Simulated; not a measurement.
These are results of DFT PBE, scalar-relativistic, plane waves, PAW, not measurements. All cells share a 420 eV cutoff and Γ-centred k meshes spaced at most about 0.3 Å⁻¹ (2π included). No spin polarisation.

Temperature and zero-point effects are left out.

Two relaxed structures of ScRhC6N6:

1.

```
Sc Rh C N
1.0
     0.00000    5.47078    5.47078
     5.47078    0.00000    5.47078
     5.47078    5.47078    0.00000
Sc Rh C N
1 1 6 6
Direct
  0.00000 0.00000 0.00000
  0.50000 0.50000 0.50000
  0.78761 0.21238 0.21238
  0.21238 0.78761 0.21238
  0.21238 0.21238 0.78761
  0.21238 0.78761 0.78761
  0.78761 0.21238 0.78761
  0.78761 0.78761 0.21238
  0.68117 0.31883 0.31883
  0.31883 0.68117 0.31883
  0.31883 0.31883 0.68117
  0.31883 0.68117 0.68117
  0.68117 0.31883 0.68117
  0.68117 0.68117 0.31883
```

2.

```
Sc Rh C N
1.0
     0.00000    5.36318    5.36318
     5.36318    0.00000    5.36318
     5.36318    5.36318    0.00000
Sc Rh C N
1 1 6 6
Direct
  0.50000 0.50000 0.50000
  0.00000 0.00000 0.00000
  0.81326 0.18674 0.18674
  0.18674 0.81326 0.18674
  0.18674 0.18674 0.81326
  0.18674 0.81326 0.81326
  0.81326 0.18674 0.81326
  0.81326 0.81326 0.18674
  0.70457 0.29543 0.29543
  0.29543 0.70457 0.29543
  0.29543 0.29543 0.70457
  0.29543 0.70457 0.70457
  0.70457 0.29543 0.70457
  0.70457 0.70457 0.29543
```

Question: Which arrangement of the elements on these sites is preferred, and by what margin?

Answer: Cell 2 is lower, by 0.32 eV/atom. The two share one framework of sites and differ in which element sits where. Cell 1 has space group Fm-3m (No. 225), 23.4 Å³/atom and a gap of 3.12 eV on its mesh; cell 2 has space group Fm-3m (No. 225), 22.0 Å³/atom and a gap of 3.92 eV. The shortest distance is 1.16 Å (C–N) in cell 1 and 1.17 Å (C–N) in cell 2. The denser one is the lower, and pressure would at first widen the difference. In cell 1, Sc has 6 C at 2.32 Å; around Rh lie 6 N at 1.98 Å; C has 1 N at 1.16 Å and 1 Sc at 2.32 Å; around N lie 1 C at 1.16 Å and 1 Rh at 1.98 Å. In cell 2, Sc is surrounded by 6 N at 2.19 Å; around Rh lie 6 C at 2.00 Å; C is surrounded by 1 N at 1.17 Å and 1 Rh at 2.00 Å; N has 1 C at 1.17 Å and 1 Sc at 2.19 Å. Both come from invented guesses.

Kohn–Sham gaps at this level usually fall short of measured ones. Cells relaxed within their symmetry can be saddle points.
